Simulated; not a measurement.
# LaSb: the change of pressure and energy above zero pressure cell with volume per atom

Plane-wave density functional theory, PAW datasets, Gaussian smearing 0.05 eV: one cell with all forces under 0.002 eV/angstrom; stress (xx yy zz yz xz xy) and pressure positive in compression; spin moments; energy counted from the lowest of this functional's runs near zero pressure. The results are calculated, by an electronic-structure code.

Cell of the first row (space group Fm-3m, No. 225):
```
cell vectors (Å)
   0.0000     3.1422     3.1422
   3.1422     0.0000     3.1422
   3.1422     3.1422     0.0000
atoms (fractions of the cell vectors)
La  0.50000  0.50000  0.50000
Sb  0.00000  0.00000  0.00000
```

Settings of every row: functional PBEsol; exact exchange fraction 0; fraction rule fixed; exchange screening 0 Å⁻¹; dispersion D3(BJ); spin treatment none; moment partition spheres; spin axis none; wave cutoff 420 eV; k mesh 6x6x6; SCF start atoms; lower state search light; symmetry use detected.

Atom first moment, atom hubbard u: 0 on all atoms.

Limits: no spin-orbit coupling, which matters for these elements.

```
row  volume per atom (Å³)  pressure (GPa)  energy above zero pressure cell (meV per atom)  dispersion energy (meV per atom)
  1                31.024            2.49                                            9.77                              -522
  2                 31.67            1.17                                             2.4                              -511
  3                32.317           -0.06                                               0                            -500.4
  4                32.963           -1.21                                            2.41                            -490.3
  5                33.457           -2.04                                            7.35                            -482.8
  6                33.609           -2.28                                            9.37                            -480.6
  7                 34.17               ?                                               ?                                 ?
```

Question: what pressure and energy above zero pressure cell should row 7 give?

Worked fit of pressure. Take u = (V_r/V)^(2/3) − 1 with V_r = 32.64 Å³ an atom, which is twice the finite (Eulerian) strain; such expansions in the strain, on which the Birch-Murnaghan equation of state is built, carry the rest volume and the bulk modulus. The shown rows have u = 0.03443, 0.02032, 0.00665, -0.00654, -0.01635, -0.01931. Least squares give pressure = −0.646 + 87.03 × u + 117.3 × u² GPa; a straight line predicts inner rows, each left out in turn, worse (root mean square 0.037 against 0.003 GPa). All shown rows lie on it to the printed digit. The pressure vanishes at u = 0.0073, or V = 32.28 Å³ an atom, and there the bulk modulus at fixed shape and fractions is B = −V dP/dV = (2/3)(1 + u) dP/du = 59.6 GPa. The withheld row has u = -0.03008, so the fit gives −0.646 + 87.03 × (-0.03008) + 117.3 × (-0.03008)² = -3.16 GPa.

The calculation gave -3.13 GPa. The fit lies 0.03 GPa (0.53 % of the column's range) below it; its largest miss of a shown row is 0.00 GPa. This row lies beyond the range of the fit.

Worked fit of energy above zero pressure cell. Take u = (V_r/V)^(2/3) − 1 with V_r = 32.64 Å³ an atom, which is twice the finite (Eulerian) strain; such expansions in the strain, on which the Birch-Murnaghan equation of state is built, carry the rest volume and the bulk modulus. The shown rows have u = 0.03443, 0.02032, 0.00665, -0.00654, -0.01635, -0.01931. Least squares give energy above zero pressure cell = 0.624 − 182.75 × u + 13655.5 × u² − 18321 × u³ meV per atom; a parabola predicts inner rows, each left out in turn, worse (root mean square 0.12 against 0.015 meV per atom). The rows lie off it by 0.00, 0.00, -0.01, 0.00, 0.01, -0.01. Its lowest point lies at u = 0.0068, or V = 32.31 Å³ an atom, and the curvature there gives the bulk modulus at fixed shape and fractions, B = (4/9)(1 + u)² E″(u)/V = 59.3 GPa. The withheld row has u = -0.03008, so the fit gives 0.624 − 182.75 × (-0.03008) + 13655.5 × (-0.03008)² − 18321 × (-0.03008)³ = 18.98 meV per atom.

The calculation gave 18.81 meV per atom. The fit lies 0.17 meV per atom (0.9 % of the column's range) above it; its largest miss of a shown row is 0.01 meV per atom. This row lies beyond the range of the fit.

The other values of row 7: dispersion energy -472.4 meV per atom.

Run times: 7 timed runs behind this (inputs of 2 atoms) took 0.54 to 0.63 s of wall time each (median 0.61 s), on 4 threads of Intel Xeon Platinum 8488C (Sapphire Rapids). Launch command: `dft run input.yaml --threads 4 --pin off --max-ram 6144MiB --backend cpu --events-out ev --progress --plain --runs-dir out`. The hosts were shared, so the times are rough. The program was a development build.
